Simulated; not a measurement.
This run works on a proposed trial structure, not on a known crystal.

Input and command of a plane-wave DFT calculation:

```yaml
crystal:
  lattice:
    - [2.6414016227, -2.8288108051, -0.0022798542]
    - [2.6414016227, 2.8288108051, -0.0022798542]
    - [-2.5702660584, 0.0, 9.7939502509]
  atoms:
    - { symbol: Zn, position: [0.3438827714, 0.4061041948, 0.7212175333] }
    - { symbol: Zn, position: [0.5938958052, 0.6561172286, 0.2787824667] }
    - { symbol: Zn, position: [0.9986492677, 0.0013507323, 0.0] }
    - { symbol: S, position: [0.1525489189, 0.5752237699, 0.4035391511] }
    - { symbol: S, position: [0.4247762301, 0.8474510811, 0.5964608489] }
    - { symbol: S, position: [0.5662874027, 0.0777763958, 0.1386550186] }
    - { symbol: S, position: [0.9222236042, 0.4337125973, 0.8613449814] }
basis:
  ecutwfc: 420
kpoints:
  mp_grid: { grid: [8, 8, 4] }
hamiltonian:
  xc: pbe
scf:
  occupations: { method: fixed }
output:
  forces: true
  stress: true
  eigenvalues: true
relax:
  adjacent_minimum: "off"
  f_tol: 0.001
  max_steps: 60
  cell: { stress_tol: 0.01 }
```

```bash
dft run input.yaml --threads 3 --pin off --max-ram 7680MiB --backend cpu --events-out ev --progress --plain --runs-dir out
```

Processor: Arm Neoverse V1, 3 threads, on a host shared with other jobs.

**Question.** Estimate time, memory and problem size.

**Answer.** About 98 s, peak memory 0.62 GiB. It solves 37 bands at 78 k points (after reduction by symmetry) with about 2861 plane waves (on the last cell), in 42 SCF iterations over 6 ionic steps.
